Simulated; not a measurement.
# SrGeO3: the band gap up the ladder of functionals

An exercise on one series of results from a longer session: the logs are not shown, and one member is left open.

Code: an electronic-structure code. PAW datasets, plane waves. Simulation only: spin-unpolarised, and no claim that this is the phase found in nature.

**The system as given**

The cell was relaxed beforehand with r2SCAN.

The symmetry is Pm-3m (No. 221, cubic); a = 3.803 Å in the conventional setting, 11.00 Å³ an atom. Near Sr stand 12 O at 2.69 Å; near Ge stand 6 O at 1.90 Å; near O stand 2 Ge at 1.90 Å and 4 Sr at 2.69 Å.

Structure file:

```cif
data_structure
_symmetry_space_group_name_H-M 'Pm-3m'
_symmetry_Int_Tables_number 221
_cell_length_a 3.8028
_cell_length_b 3.8028
_cell_length_c 3.8028
_cell_angle_alpha 90.000
_cell_angle_beta 90.000
_cell_angle_gamma 90.000
_cell_volume 54.99
loop_
_atom_site_label
_atom_site_type_symbol
_atom_site_symmetry_multiplicity
_atom_site_Wyckoff_symbol
_atom_site_fract_x
_atom_site_fract_y
_atom_site_fract_z
_atom_site_occupancy
Sr1 Sr 1 a 0.00000 0.00000 0.00000 1
Ge1 Ge 1 b 0.50000 0.50000 0.50000 1
O1 O 3 c 0.50000 0.50000 0.00000 1
```

The first run:

File input.yaml:

```yaml
crystal:
  lattice:
    - [3.8028195381, 0.0, 0.0]
    - [0.0, 3.8028195381, 0.0]
    - [0.0, 0.0, 3.8028195381]
  atoms:
    - { symbol: Sr, position: [0.0, 0.0, 0.0] }
    - { symbol: Ge, position: [0.5, 0.5, 0.5] }
    - { symbol: O, position: [0.5, 0.5, 0.0] }
    - { symbol: O, position: [0.5, 0.0, 0.5] }
    - { symbol: O, position: [0.0, 0.5, 0.5] }
kpoints:
  mp_grid: { grid: [6, 6, 6] }
  band_path:
    path:
      - [[0.0, 0.0, 0.0], [1.087551073607e-51, 0.5, 3.24886660501e-68], [0.5, 0.5, 6.752638579816e-35], [0.0, 0.0, 0.0], [0.5, 0.5, 0.5], [1.087551073607e-51, 0.5, 3.24886660501e-68]]
      - [[0.5, 0.5, 0.5], [0.5, 0.5, 6.752638579816e-35]]
    npoints: 10
hamiltonian:
  xc: pbe
scf:
  occupations: { method: fermi_dirac, width: 0.02 }
  n_extra_bands: 5
output:
  forces: true
  stress: true
  eigenvalues: true
```

Run with:

```bash
> dft run input.yaml --threads 4 --pin off --max-ram 7372MiB --backend cpu --events-out ev --progress --plain --runs-dir out
```

Among the steps run: PBE bands along the symmetry lines; r2SCAN at the same geometry; Single point with HSE06; PBE+SOC at the same geometry; PBE0; Single point with LDA; DDH-PBE0 at the same geometry; Single point with LC-ωPBE.

One table of the session follows, with a row left open; its other results are not shown here.

| level | gap (eV) |
| --- | --- |
| PBE | 0.30 |
| r2SCAN | 0.95 |
| HSE06 | 2.01 |
| PBE+SOC | 0.30 |
| PBE0 | 2.73 |
| LDA | ? |
| DDH-PBE0 | 2.27 |
| LC-ωPBE | 7.46 |

Q: Estimate the row for LDA from the others.

As computed: gap (eV): 0.15. In the column «gap (eV)» it is the lowest.

Meshes: PBE 6×6×6, r2SCAN 6×6×6, HSE06 4×4×4, PBE+SOC 6×6×6, PBE0 4×4×4, LDA 6×6×6, DDH-PBE0 4×4×4, LC-ωPBE 4×4×4.

In words: The gap runs from 0.15 eV (LDA) to 7.46 eV (LC-ωPBE). Against HSE06, PBE is short by 1.71 eV, at 15 % of it, and r2SCAN 47 %. PBE0 lies 0.71 eV above HSE06, which differs from it by screening the long-range exchange.

Limits of these values: Warnings in the runs' records: stress exchange threshold loose, stress scf threshold loose.

Timing: 8 timed runs behind this (inputs of 5 atoms) took 0.49 to 15 s of wall time each (median 4.8 s), on 4 threads of Intel Xeon 6975P-C (Granite Rapids). Of these: LDA single point, 0.49 s; PBE band structure, 0.69 s; r2SCAN single point, 0.94 s; LC-wPBE single point, 7.3 s; PBE0 single point, 8.8 s; HSE06 single point, 9 s. This isn't a like-for-like benchmark. The hosts were shared, so the times are rough. The program was a development build.
